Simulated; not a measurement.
Here is an unrelaxed guess for GePd2.

```cif
data_structure
_symmetry_space_group_name_H-M 'Fm-3m'
_symmetry_Int_Tables_number 225
_cell_length_a 5.4730
_cell_length_b 5.4730
_cell_length_c 5.4730
_cell_angle_alpha 90.000
_cell_angle_beta 90.000
_cell_angle_gamma 90.000
_cell_volume 163.94
loop_
_atom_site_label
_atom_site_type_symbol
_atom_site_symmetry_multiplicity
_atom_site_Wyckoff_symbol
_atom_site_fract_x
_atom_site_fract_y
_atom_site_fract_z
_atom_site_occupancy
Ge1 Ge 4 a 0.00000 0.00000 0.00000 1
Pd1 Pd 8 c 0.25000 0.75000 0.75000 1
```

The calculation used DFT PBE, scalar-relativistic, plane waves, PAW. Settings: cutoff 420 eV, Γ-centred mesh 6×6×6 on the computed 3-atom cell, Gaussian smearing of 0.10 eV; no spin polarisation.

The zero of energy is the elements' standard structures at the same level; no fitted shifts are applied.

Q: What does a single point on this coarse mesh give?

A: The pressure is 50.7 GPa (it wants to expand), the largest force is 0.00 eV/Å (symmetry fixes the atoms), and the energy is −0.02 eV/atom against the elements. The shortest distance is 2.37 Å.

Q: Is it a good guess?

A: A rough one: relaxing gains about 0.42 eV/atom (the start's value is from the coarse mesh, so the gain is rough) in 7 ionic steps and ends at −0.44 eV/atom on the finer mesh. The symmetry stays Fm-3m (No. 225). The end has the fluorite type. The volume per atom grows by 23.7 %, from 13.7 to 16.9 Å³. The shortest distance goes from 2.37 Å (Ge–Pd) to 2.54 Å (Ge–Pd). Conventional cell: a = 5.875 Å. Around Ge lie 8 Pd at 2.54 Å; Pd is surrounded by 4 Ge at 2.54 Å and 6 Pd at 2.94 Å.

The last run used a 14×14×14 mesh for its 3-atom cell and Gaussian smearing of 0.10 eV. The relaxation can't lower the symmetry of the start, and the grade says only how near the guess is to its own end. A structure relaxed within its symmetry needn't be a true minimum.

Wall time of the runs with 3 atoms in the input, where recorded: PBE single point (2 runs), 3.5 to 11 s each; PBE cell relaxation (2 runs), 17 to 39 s each. They ran on one thread of Intel Xeon at 2.5 GHz (Skylake/Cascade Lake). Launch command: `dft run input.yaml --threads 1 --pin off --max-ram 2560MiB --backend cpu --events-out ev --progress --plain --runs-dir out`. Each time covers all that its run computed. The hosts were shared with other jobs. The program was a development build.
